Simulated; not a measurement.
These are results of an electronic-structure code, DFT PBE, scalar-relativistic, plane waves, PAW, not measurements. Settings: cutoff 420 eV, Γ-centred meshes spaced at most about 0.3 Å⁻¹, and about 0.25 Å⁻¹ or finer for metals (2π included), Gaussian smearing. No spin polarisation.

Temperature and zero-point effects are left out.

Two forms of Hf3F were relaxed alike.

1.

```
CELL_PARAMETERS angstrom
0.00000 3.41820 3.41820
3.41820 0.00000 3.41820
3.41820 3.41820 0.00000
ATOMIC_POSITIONS crystal
Hf 0.25000 0.25000 0.25000
Hf 0.75000 0.75000 0.75000
Hf 0.50000 0.50000 0.50000
F 0.00000 0.00000 0.00000
```

2.

```
CELL_PARAMETERS angstrom
4.31491 0.00000 0.00000
0.00000 4.31491 0.00000
0.00000 0.00000 4.31491
ATOMIC_POSITIONS crystal
Hf 0.00000 0.50000 0.50000
Hf 0.50000 0.00000 0.50000
Hf 0.50000 0.50000 0.00000
F 0.00000 0.00000 0.00000
```

**Question.** Which is lower in energy, and by how much?

**Answer.** Cell 2 is lower, by 118 meV/atom. Cell 1 has the BiF3 (D0_3) type, space group Fm-3m (No. 225), 20.0 Å³/atom and no gap on its mesh; cell 2 has space group Pm-3m (No. 221), 20.1 Å³/atom and no gap. Counting Hf atoms around F (those within 1.25 times the shortest such distance or 1.15 times the sum of covalent radii, 1.27 where that leaves under three; a plus sign parts nearer from farther groups; the shortest distance is added where it exceeds 1.18 times the sum of covalent radii), cell 1 has F 8+6 from 3.0 Å and cell 2 has F 12 from 3.1 Å. Even the lower one lies +0.06 eV/atom against the reference forms of the elements (uncorrected), a margin that errors in the energy of the gaseous reference can exceed. In cell 1, Hf on a site of symmetry -43m is surrounded by 4 F at 2.96 Å, 4 Hf at 2.96 Å and 6 Hf at 3.42 Å; Hf on a site of symmetry m-3m is surrounded by 8 Hf at 2.96 Å and 6 F at 3.42 Å; F has 8 Hf at 2.96 Å and 6 Hf at 3.42 Å. In cell 2, Hf has 4 F at 3.05 Å and 8 Hf at 3.05 Å; F has 12 Hf at 3.05 Å. Both come from invented guesses. The lowest form computed isn't among them: it has space group P4/mmm (No. 123), 19.1 Å³/atom and lies 0.60 eV/atom below the best shown.

These runs have no spin–orbit coupling, which can matter for Hf. In Fm-3m, Pm-3m an odd number of electrons in the primitive cell allows no gap without spin; a larger cell or a magnetic state could open one. A magnetic state wasn't ruled out in cells without spin, among them Fm-3m, Pm-3m. Cells relaxed within their symmetry can be saddle points. Some types were kept out of the candidates beforehand, so the set may lack a known form.
